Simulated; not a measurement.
# 17O NMR of the central transition in YPO4

Cell: an entry of the Crystallography Open Database (COD) whose atoms were relaxed with PBE, the cell held.

```yaml
crystal:
  lattice:
    - [-3.43900, 3.43900, 3.01800]
    - [3.43900, -3.43900, 3.01800]
    - [3.43900, 3.43900, -3.01800]
  atoms:
    - { symbol: Y, position: [0.75000, 0.25000, 0.50000] }
    - { symbol: Y, position: [0.00000, 0.00000, 0.00000] }
    - { symbol: P, position: [0.50000, 0.50000, 0.00000] }
    - { symbol: P, position: [0.25000, 0.75000, 0.50000] }
    - { symbol: O, position: [0.16365, 0.33963, 0.82402] }
    - { symbol: O, position: [0.08963, 0.76560, 0.67598] }
    - { symbol: O, position: [0.51560, 0.33963, 0.17598] }
    - { symbol: O, position: [0.08963, 0.41365, 0.32402] }
    - { symbol: O, position: [0.58635, 0.91037, 0.67598] }
    - { symbol: O, position: [0.66037, 0.83635, 0.17598] }
    - { symbol: O, position: [0.23440, 0.91037, 0.32402] }
    - { symbol: O, position: [0.66037, 0.48440, 0.82402] }
```

Sites (sets of like atoms) are named by element and the number of their first atom in this list.

The numbers come from a DFT calculation (r2SCAN, plane waves and PAW, scalar-relativistic, 500 eV cutoff, Γ-centred 5×5×5 k-points, Fermi–Dirac smearing 0.02 eV).

17O has I = 5/2 and Q = -25.58 mb (Pyykkö 2018); at 7.05 T its Larmor frequency is ν₀ = 40.7 MHz. Only the quadrupole interaction is simulated: positions count from each site's isotropic chemical shift, and shift anisotropy, dipolar and J coupling are left out.

Simulated pattern of one O site (static powder, Gaussian broadening 1 kHz):

offset (kHz), height and a bar:
```
   -20.08          0 
   -19.05          5 #
   -18.03         40 ############
   -17.00         60 ##################
   -15.98         68 ####################
   -14.96         83 #########################
   -13.93        100 ##############################
   -12.91         77 #######################
   -11.88         63 ###################
   -10.86         57 #################
    -9.84         52 ################
    -8.81         49 ###############
    -7.79         47 ##############
    -6.76         45 ##############
    -5.74         44 #############
    -4.72         43 #############
    -3.69         43 #############
    -2.67         42 #############
    -1.64         42 #############
    -0.62         42 #############
     0.41         35 ###########
     1.43         34 ##########
     2.45         36 ###########
     3.48         38 ###########
     4.50         42 ############
     5.53         47 ##############
     6.55         56 #################
     7.57         79 ########################
     8.60         91 ###########################
     9.62         47 ##############
    10.65          5 #
    11.67          0
```

Question: Which |C_Q| and η does the pattern imply?

Answer: The pattern spans 28.3 kHz before broadening and its centre of gravity is at -4.88 kHz, which fixes P_Q; the places of the horns and steps fix η. That gives P_Q = 5.75 MHz, |C_Q| = 5.74 MHz and η = 0.13. The sign of C_Q can't be read from the pattern.

At O V_zz points along its shortest bond, to P (within 5°).

The largest force is 0.5 eV/Å, so the atoms aren't at the calculated equilibrium and relaxing them would move these values. Without spin–orbit coupling (the program notes it for Y) the gradients can shift by some per cent, and by up to a factor of two, as the program warns.

The run took 27 s of wall time (27 s of CPU time) and 0.85 GiB at its peak, on 1 thread of Arm Neoverse V1 (aarch64; 8 cores open to the job, memory cap 2.5 GiB, no GPU), a shared host with a load of 0.5 a core.
